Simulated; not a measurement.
# LaAs: a single-point run

Aim: a sound single-point run of LaAs. The structure is shown as the input types it. The cell is built on a prototype (CsCl type) and needn't be the phase found in nature.

Program: an electronic-structure code. Level of theory: density functional or hybrid calculation with the settings of its input, plane waves (as first typed). These are calculated values, not measurements.

## Step 1: The starting structure

Symmetry: Pm-3m, No. 221, cubic system. Conventional cell: a = 3.744 Å, b = 3.744 Å, c = 3.744 Å, α = 90.00°, β = 90.00°, γ = 90.00°. Around La (site symmetry m-3m) lie 8 As at 3.24 Å. As (site symmetry m-3m) has 8 La at 3.24 Å as nearest neighbours.

Coordinates:

```cif
data_structure
_symmetry_space_group_name_H-M 'P 1'
_symmetry_Int_Tables_number 1
_cell_length_a 3.7441
_cell_length_b 3.7441
_cell_length_c 3.7441
_cell_angle_alpha 90.000
_cell_angle_beta 90.000
_cell_angle_gamma 90.000
_cell_volume 52.48
loop_
_atom_site_label
_atom_site_type_symbol
_atom_site_fract_x
_atom_site_fract_y
_atom_site_fract_z
_atom_site_occupancy
La1 La 0.00000 0.00000 0.00000 1
As1 As 0.50000 0.50000 0.50000 1
```

## Step 2: The run

The input, input.yaml:

```yaml
crystal:
  lattice:
    - [3.7440549192, 0.0, 0.0]
    - [0.0, 3.7440549192, 0.0]
    - [0.0, 0.0, 3.7440549192]
  atoms:
    - { symbol: La, position: [0.0, 0.0, 0.0] }
    - { symbol: As, position: [0.5, 0.5, 0.5] }
kpoints:
  mp_grid: { grid: [6, 6, 6] }
hamiltonian:
  xc: pbe
scf:
  occupations: { method: fermi_dirac, width: 0.02 }
  n_extra_bands: 4
  max_iter: 97
output:
  forces: true
  stress: true
  eigenvalues: true
basis:
  ecutwfc: 40
```

Command:

```bash
$ dft run input.yaml --threads 4 --pin off --max-ram 3686MiB --backend cpu --events-out ev --progress --plain --runs-dir out
```

**Question.** How will this run end, and is anything wrong with its input?

The program finished normally, with warnings (cutoff below recommended). It gives a pressure of -2871 GPa, which is large.

In the input, basis.ecutwfc is 40. The cutoff lies far under what these potentials need. The potentials' recommended cutoff is 420 eV.

Run again and compare: delete basis.ecutwfc (the default then holds).

Of two timed runs behind this (inputs of 2 atoms), the shorter took 0.66 s of wall time and the longer 0.99 s, on 4 threads of Arm Neoverse N1. For example: PBE single point, 0.99 s. The hosts were shared with other jobs. The program was a development build.
